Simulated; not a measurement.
Computed with DFT PBE, scalar-relativistic, plane waves, PAW. All cells share a 420 eV cutoff and Γ-centred k meshes spaced at most about 0.3 Å⁻¹ (about 0.25 or finer for metals, 2π included). No spin polarisation.

These are static total energies at zero pressure.

Compare these two cells of Sn₂As₃, each relaxed at this level.

A.

Space group R-3m:H (No. 166). a = 4.029 Å, b = 4.029 Å, c = 25.816 Å, α = 90.00°, β = 90.00°, γ = 120.00°
```csv
atom,site,symmetry,x,y,z
Sn,6c,3m,0.3333,0.6667,0.0655
As,3a,-3m,0.0000,0.0000,0.0000
As,6c,3m,0.0000,0.0000,0.1931
```

B.

Space group P-3m1 (No. 164). a = 3.897 Å, b = 3.897 Å, c = 9.686 Å, α = 90.00°, β = 90.00°, γ = 120.00°
```
atom  site  symmetry       x       y       z
  Sn    2d       3m.  0.6667  0.3333  0.8177
  As    2d       3m.  0.6667  0.3333  0.4294
  As    1a      -3m.  0.0000  0.0000  0.0000
```

Question: Which would you expect to be lower, and how large is the difference?

Answer: A is lower, by 47 meV/atom. A has the tetradymite type, space group R-3m (No. 166), 24.2 Å³/atom and no gap on its mesh; B has space group P-3m1 (No. 164), 25.5 Å³/atom and no gap. Counting As atoms around Sn (those within 1.25 times the shortest such distance or 1.15 times the sum of covalent radii, 1.27 where that leaves under three; a plus sign parts nearer from farther groups), A has Sn 6 and B has Sn 3+3. The denser one is the lower, and pressure would at first widen the difference. In A, Sn has 6 As at 2.88–3.02 Å; around As on a site of symmetry -3m lie 6 Sn at 2.88 Å; As on a site of symmetry 3m is surrounded by 3 As at 2.70 Å and 3 Sn at 3.02 Å. In B, Sn has 3 As at 2.86 Å and 3 As at 3.29 Å; As on a site of symmetry 3m has 3 As at 2.63 Å and 3 Sn at 3.29 Å; As on a site of symmetry -3m is surrounded by 6 Sn at 2.86 Å. Both come from invented guesses.

In R-3m, P-3m1 an odd number of electrons in the primitive cell allows no gap without spin; a larger cell or a magnetic state could open one. Cells relaxed within their symmetry can be saddle points.
